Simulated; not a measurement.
**Kick test of a cell of BeS**

It comes from a database structure that was distorted and then relaxed.

Method: DFT PBE, scalar-relativistic, plane waves, PAW. Settings: cutoff 420 eV, Γ-centred mesh 8×8×8 on the computed 2-atom cell, Gaussian smearing of 0.02 eV; no spin polarisation.

The cell below (2 atoms, space group F-43m (No. 216)) is relaxed within its symmetry.

```
Be S
1.0
     0.00000    2.43828    2.43828
     2.43828    0.00000    2.43828
     2.43828    2.43828    0.00000
Be S
1 1
Cartesian
  3.6574 3.6574 3.6574
  0.0000 0.0000 0.0000
```

For the test a repeat of it with 8 atoms (edges 3.45, 5.97, 5.97 Å) was strained at random (σ = 1.5 % a component), the atoms were moved at random (σ = 0.15 Å), and all was relaxed again on a coarse 4×4×4 mesh (in the run’s order of axes) with 0.10 eV smearing, with no symmetry imposed.

Q: Does it come back?

A: It returns, within 1 meV/atom of the unmoved cell on that mesh and with the same symmetry when read at 0.1 Å (Imm2 at 0.01 Å, so small strains and shifts remain). So it is stable against the distortions that fit this cell and that this random move excites. Modes that don't fit the cell aren't tested.

Wall time of the runs, where recorded: PBE single point (8 atoms), 3.5 s; PBE cell relaxation (2 runs, 2 to 8 atoms), 1.6 to 38 s each. They ran on one thread of Arm Neoverse V2. Each time covers all that its run computed. The hosts were shared with other jobs. The program was a development build.
